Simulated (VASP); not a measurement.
**From VASP inputs to the unnamed code: GeSe (strained rocksalt)**

INCAR

```
ENCUT = 520
LREAL = .FALSE.
SIGMA = 0.02
LWAVE = .FALSE.
ISIF = 2
NBANDS = 17
IBRION = -1
PREC = Accurate
LCHARG = .FALSE.
GGA = PE
NELM = 120
ISMEAR = -1
NSW = 0
EDIFF = 1E-7
LASPH = .TRUE.
```

KPOINTS

```
KPOINTS created by Atomic Simulation Environment
0
Gamma
8 8 8
0 0 0
```

KPOINTS_OPT

```
special points
8
Reciprocal
0.0000000000 0.0000000000 0.0000000000 1
0.5000000000 0.0000000000 0.5000000000 1
0.6250000000 0.2500000000 0.6250000000 1
0.3750000000 0.3750000000 0.7500000000 1
0.5000000000 0.5000000000 0.5000000000 1
0.5000000000 0.2500000000 0.7500000000 1
-0.0188800000 0.0096840000 0.4921880000 1
-0.0287270000 -0.0183920000 0.4884440000 1
```

POSCAR

```
Ge Se
 1.0000000000000000
     0.0000000000000000    2.7265638485000001    2.7265638485000001
     2.7265638485000001    0.0000000000000000    2.7265638485000001
     2.7265638485000001    2.7265638485000001    0.0000000000000000
 Ge  Se
   1   1
Cartesian
  0.0000000000000000  0.0000000000000000  0.0000000000000000
  2.7265638485000001  2.7265638485000001  2.7265638485000001
```

VASP ran with the recommended PBE PAW datasets (20 valence electrons in the cell).

**Question.** Translate these files to an unnamed-code input.

**Answer.** 

```yaml
crystal:
  lattice:
    - [0.0, 2.7265638485, 2.7265638485]
    - [2.7265638485, 0.0, 2.7265638485]
    - [2.7265638485, 2.7265638485, 0.0]
  atoms:
    - { symbol: Ge, position: [0.0, 0.0, 0.0] }
    - { symbol: Se, position: [0.5, 0.5, 0.5] }
kpoints:
  mp_grid: { grid: [8, 8, 8] }
  band_path:
    path:
      - [0.0, 0.0, 0.0]
      - [0.5, 0.0, 0.5]
      - [0.625, 0.25, 0.625]
      - [0.375, 0.375, 0.75]
      - [0.5, 0.5, 0.5]
      - [0.5, 0.25, 0.75]
      - [-0.01888, 0.009684, 0.492188]
      - [-0.028727, -0.018392, 0.488444]
    npoints: 1
hamiltonian:
  xc: pbe
scf:
  occupations: { method: fermi_dirac, width: 0.02 }
  n_extra_bands: 4
output:
  forces: true
  stress: true
  eigenvalues: true
```

Other inputs would serve too.

|  | VASP | unnamed code |
| --- | --- | --- |
| gap between bands v and c | 0.00 eV | 0.00 eV |
| least direct gap | 0.00 eV | 0.00 eV |
| pressure | 8.4 GPa | 8.3 GPa |

Datasets and cutoffs are each program's own. VASP's cell holds 20 valence electrons and the unnamed code's 30. The unnamed code's stress includes a Pulay correction; VASP's doesn't.

The PBE single point behind this (2 atoms in its input) took 20 s of wall time on one MPI rank of Intel Xeon Platinum 8488C. Command: `mpirun -np 1 vasp_std`. The host was shared, so the time is rough.
